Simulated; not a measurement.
**Structures of ZrTa$_{3}$: which is lowest?**

Plane-wave DFT with scalar-relativistic PAW potentials, cutoff 420 eV, Γ-centred meshes chosen by cell and gap, Gaussian smearing with energies taken to zero width. Every cell was relaxed (cell and atoms) in a run of its own, within the symmetry of its start. Functional: PBE.

Relaxed structures (starts from databases or built by putting these elements on another compound's sites):
A. I4/mmm, 4 atoms in the computed cell, a = 4.035 Å, c = 9.585 Å; sites (symmetry × multiplicity) Zr 4/mmm × 2, Ta -4m2 × 4 + 4/mmm × 2; start: built
B. Pm-3m, 4 atoms in the computed cell, a = 4.290 Å; sites (symmetry × multiplicity) Zr m-3m × 1, Ta 4/mm.m × 3; start: built
C. P6_3/mmc, 8 atoms in the computed cell, a = 4.837 Å, c = 8.137 Å; sites (symmetry × multiplicity) Zr -6m2 × 2, Ta -6m2 × 2 + 3m. × 4; start: built

Q: Rank them by energy. Could pressure change the order?

A:
| structure | group | E − E(lowest) (meV/atom) | V (Å³/atom) | gap on mesh (eV) |
| --- | --- | --- | --- | --- |
| A | I4/mmm | 0.0 | 19.51 | 0.00 |
| B | Pm-3m | 40 | 19.74 | 0.00 |
| C | P6_3/mmc | 384 | 20.61 | 0.00 |

A is lowest, 40 meV/atom under B. The lowest is also the densest of these, so pressure wouldn't bring one of the others in at first order. Other structures may lie lower than all of these, and vibrations aren't counted.

Spin-orbit coupling is left out, which matters for the bands of heavy elements.

Cost: 3 timed runs behind this (PBE cell relaxation; inputs of 4 to 8 atoms) took 36 s to 3.9 min of wall time each, on one thread of Arm Neoverse V1 or Arm Neoverse V2. Launch command: `dft run input.yaml --threads 1 --pin off --max-ram 2560MiB --backend cpu --events-out ev --progress --plain --runs-dir out`. The hosts were shared, and the program was a development build.
